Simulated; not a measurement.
Theory: DFT PBE, scalar-relativistic, plane waves, PAW. All cells share a 420 eV cutoff and Γ-centred k meshes spaced at most about 0.3 Å⁻¹ (about 0.25 or finer for metals, 2π included). No spin polarisation.

These are static total energies at zero pressure.

Question: Order these relaxed structures of Sc3BP2 by energy, lowest first, with the energy over the lowest of them.
1.

```cif
data_structure
_symmetry_space_group_name_H-M 'P-4m2'
_symmetry_Int_Tables_number 115
_cell_length_a 3.6419
_cell_length_b 3.6419
_cell_length_c 7.3734
_cell_angle_alpha 90.000
_cell_angle_beta 90.000
_cell_angle_gamma 90.000
_cell_volume 97.80
loop_
_atom_site_label
_atom_site_type_symbol
_atom_site_symmetry_multiplicity
_atom_site_Wyckoff_symbol
_atom_site_fract_x
_atom_site_fract_y
_atom_site_fract_z
_atom_site_occupancy
Sc1 Sc 1 a 0.00000 0.00000 0.00000 1
Sc2 Sc 2 g 0.50000 0.00000 0.65334 1
B1 B 1 b 0.50000 0.50000 0.00000 1
P1 P 2 g 0.50000 0.00000 0.28664 1
```

2.

```cif
data_structure
_symmetry_space_group_name_H-M 'P1'
_symmetry_Int_Tables_number 1
_cell_length_a 3.8781
_cell_length_b 5.0799
_cell_length_c 11.3971
_cell_angle_alpha 102.762
_cell_angle_beta 98.758
_cell_angle_gamma 92.337
_cell_volume 215.78
loop_
_atom_site_label
_atom_site_type_symbol
_atom_site_symmetry_multiplicity
_atom_site_Wyckoff_symbol
_atom_site_fract_x
_atom_site_fract_y
_atom_site_fract_z
_atom_site_occupancy
Sc1 Sc 1 a 0.69590 0.65811 0.65032 1
Sc2 Sc 1 a 0.94292 0.62943 0.12404 1
Sc3 Sc 1 a 0.78108 0.27798 0.82593 1
Sc4 Sc 1 a 0.54921 0.47329 0.32960 1
Sc5 Sc 1 a 0.16002 0.13626 0.58198 1
Sc6 Sc 1 a 0.35734 0.08973 0.04118 1
B1 B 1 a 0.26033 0.52558 0.77197 1
B2 B 1 a 0.89662 0.19289 0.18145 1
P1 P 1 a 0.25696 0.91955 0.78516 1
P2 P 1 a 0.61891 0.96461 0.26231 1
P3 P 1 a 0.12370 0.58401 0.48830 1
P4 P 1 a 0.35702 0.54855 0.95775 1
```

3.

```cif
data_structure
_symmetry_space_group_name_H-M 'Cmmm'
_symmetry_Int_Tables_number 65
_cell_length_a 6.7589
_cell_length_b 9.6351
_cell_length_c 3.9117
_cell_angle_alpha 90.000
_cell_angle_beta 90.000
_cell_angle_gamma 90.000
_cell_volume 254.74
loop_
_atom_site_label
_atom_site_type_symbol
_atom_site_symmetry_multiplicity
_atom_site_Wyckoff_symbol
_atom_site_fract_x
_atom_site_fract_y
_atom_site_fract_z
_atom_site_occupancy
Sc1 Sc 4 i 0.50000 0.23416 0.00000 1
Sc2 Sc 2 d 0.00000 0.00000 0.50000 1
B1 B 2 b 0.50000 0.00000 0.00000 1
P1 P 4 f 0.25000 0.25000 0.50000 1
```

Answer: 2 (0 meV/atom), 1 (18 meV/atom), 3 (737 meV/atom). Forms: cell 2 P1; cell 1 P-4m2; cell 3 Cmmm. Origin: cell 1 and cell 3, invented; cell 2, invented, then shaken at random and relaxed again. Shaken at random and relaxed again, cell 3 falls into cell 2, 0.74 eV/atom lower, so it is a saddle point or a shallow minimum.

The k mesh leaves some 4 meV/atom of noise in the energy of each metallic cell. Cells without such a test can be saddle points. Some candidate types were left out of the draw beforehand, so a known form may be missing.
